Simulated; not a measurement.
Structure relaxation of BeB2

All numbers below come from DFT PBE, scalar-relativistic, plane waves, PAW. Cutoff 420 eV, Γ-centred k mesh, Gaussian smearing, no spin polarisation in the final step.

BeB2 was placed on the fluorite structure type (Fm-3m, No. 225), with Be in place of Ca, B in place of F, at a guessed volume.

```
CELL_PARAMETERS angstrom
0.00000 2.19609 2.19609
2.19609 0.00000 2.19609
2.19609 2.19609 0.00000
ATOMIC_POSITIONS crystal
Be 0.00000 0.00000 0.00000
B 0.25000 0.25000 0.25000
B 0.75000 0.75000 0.75000
```

Cell and atoms relax at zero pressure; the relaxation can't lower the symmetry of the start.

Energies over the elements count from the elements' standard structures at the same level, with no empirical corrections.

Task: What does it relax into?

Result: It keeps Fm-3m (No. 225). The result has the fluorite structure. Conventional cell: a = 4.383 Å. Be has 8 B at 1.90 Å; B has 4 Be at 1.90 Å and 6 B at 2.19 Å.

```
Be B
1.0
     0.00000    2.19139    2.19139
     2.19139    0.00000    2.19139
     2.19139    2.19139    0.00000
Be B
1 2
Direct
  0.00000 0.00000 0.00000
  0.25000 0.25000 0.25000
  0.75000 0.75000 0.75000
```

Task: What are its volume, energy, density and gap?

Result: The volume per atom is 7.02 Å³ and the density is 2.42 g/cm³. The energy over the elements is 0.70 eV/atom and the gap on the 18×18×18 mesh is 0 eV (a metal).

The final run used a 18×18×18 mesh on its 3-atom cell and 0.10 eV smearing. For metals, differences of a few meV/atom aren't resolved. A structure relaxed within its symmetry needn't be a true minimum.

Cost: 2 runs of about 0.15 core-minutes in all, on Arm Neoverse V2 (shared hosts).